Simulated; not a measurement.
This script drives the Python package of the program (0.2.0).

`run_prototypes.py`:
```python
# -*- coding: utf-8 -*-
"""Structural preference of Ir3Os among simple prototypes."""

import warnings

import dft
import numpy as np
import pandas as pd


def fe3al(A, B, a):
    return (
        dft.Lattice.fcc(a)
        .space_group(225)
        .atom(A, [0, 0, 0])
        .atom(B, [0.5, 0.5, 0.5])
        .atom(B, [0.25, 0.25, 0.25])
        .primitive()
    )


def reo3(A, B, a):
    return (
        dft.Lattice.cubic(a)
        .space_group(221)
        .atom(A, [0, 0, 0])
        .atom(B, [0.5, 0, 0])
    )


def cu3au(first, second, a):
    return (
        dft.Lattice.cubic(a)
        .space_group(221)
        .atom(first, [0, 0, 0])
        .atom(second, [0, 0.5, 0.5])
    )


def ground_state(name, crystal):
    calc = (
        crystal.calculation()
        .functional("lda")
        .basis(450)
        .kpoints(spacing=0.3)
        .occupations("fermi_dirac", width=0.05)
        .stress()
        .band_table()
    )
    calc = calc.relax(force_tolerance=0.01, max_steps=30, cell=True)
    return calc.run(threads=1, backend="cpu")

def relaxed_twice(name, crystal):
    # the second pass draws mesh and plane waves anew for the relaxed cell
    first = ground_state(name, crystal)
    again = dft.Crystal(lattice=dft.Lattice.of(first.lattice.cell_ang))
    for site in first.report["lattice"]["sites"]:
        again = again.atom(site["symbol"], site["position_frac"])
    return ground_state(name, again)


def pressure_gpa(outcome):
    return float(np.trace(outcome.report["stress_gpa"]) / 3)


def volume_per_atom(outcome):
    return abs(np.linalg.det(outcome.lattice.cell_ang)) / len(outcome.lattice.sites)

# a is a first guess in angstrom
warnings.simplefilter("ignore")

phases = {}
phases["Fe3Al"] = fe3al("Os", "Ir", 6.11)
phases["ReO3"] = reo3("Os", "Ir", 4.2)
phases["Cu3Au"] = cu3au("Os", "Ir", 3.85)

done = {name: relaxed_twice(name, crystal) for name, crystal in phases.items()}

energy = {name: o.report["energy_sigma0_ev"] / len(o.lattice.sites) for name, o in done.items()}
lowest = min(energy.values())
rows = [(name, len(o.lattice.sites), 1000 * (energy[name] - lowest), pressure_gpa(o), volume_per_atom(o)) for name, o in done.items()]
rows.sort(key=lambda row: row[2])
print(pd.DataFrame(rows, columns=["phase", "atoms", "dE (meV/atom)", "P (GPa)", "V (A^3/atom)"]).round(4).to_string(index=False))
print("lowest in energy:", rows[0][0])
```

It is started by `python run_prototypes.py`. How long does it take on 1 thread of Arm Neoverse V1, on a shared host, and how much memory does it need?

It took about 62 s, with a peak of 0.5 GiB, for 6 runs of the engine.

```console
$ python run_prototypes.py
phase  atoms  dE (meV/atom)  P (GPa)  V (A^3/atom)
Cu3Au      4         0.0000   0.0032       13.7945
Fe3Al      4       742.4092  -0.0082       14.2893
 ReO3      4      2781.7935   0.0091       25.3370
lowest in energy: Cu3Au
```

What to keep in mind:
- No spin polarisation was allowed.
- For the metals among these phases the mesh is modest: differences between phases can be off by up to 40 meV an atom.
- Pressure is positive in compression.
- Spin-orbit coupling, which matters for elements this heavy, is left out.
- The cells are built on prototypes, so most aren't the phase found in nature. Rows bear the name of their start, and a relaxation keeps or raises the symmetry. Differences under about 40 meV an atom lie within the error of mesh and functional.

(A comment or docstring line of the script was reworded after the run, the code is as it ran.)
